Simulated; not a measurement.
## Two states of MnNiO₃

```
O Mn Ni
1.0
     2.33158   -4.46748    0.00000
     0.00000    2.84216   -4.16135
     3.11424    4.46748    0.00000
O Mn Ni
6 2 2
Cartesian
  3.3223 2.8565 -3.2667
  2.5878 2.2459 -0.3121
  4.2433 0.1966 -1.9558
  2.1235 -0.0144 -0.8947
  2.8580 0.5963 -3.8492
  1.2026 2.6456 -2.2055
  1.6578 3.7073 -3.5704
  3.7881 -0.8652 -0.5909
  0.9951 0.5193 -2.6966
  4.4507 2.3228 -1.4648
```

Single point with PBE, with U_eff = 5.66 eV on Mn d, U_eff = 3.95 eV on Ni d (atomic projectors). Cutoff 420 eV, PAW datasets, 4×4×4 Γ-centred k mesh, fermi-dirac filling (width 0.1 eV).

State A: Mn7 up, Mn8 up, Ni9 down, Ni10 down (collinear spin). State B: Mn7 up, Mn8 up, Ni9 up, Ni10 down (collinear spin).

Question: Which state is lower, and how do they differ?

Answer: State A is lower by 10.7 meV an atom at zero smearing.

```json
{"state": "A", "free energy (meV/atom)": "0.0", "largest moment in a small sphere (μB)": "2.56", "net moment (μB/cell)": "2.00", "gap on mesh (eV)": "1.17", "pressure (GPa)": "15.7", "largest force (eV/Å)": "5.60"}
{"state": "B", "free energy (meV/atom)": "10.7", "largest moment in a small sphere (μB)": "2.62", "net moment (μB/cell)": "6.00", "gap on mesh (eV)": "1.07", "pressure (GPa)": "16.9", "largest force (eV/Å)": "5.68"}
```

Origin: a known structure type with other elements, at an estimated volume, so it need not be a known compound. Caveats: atoms or cell far from equilibrium; gaps of Fe, Co and Ni magnets come out low on these datasets.

Of two timed runs behind this (inputs of 10 atoms), the shorter took 1.8 min of wall time and the longer 2 min, on 2 threads (processor not recorded). The program was a development build.
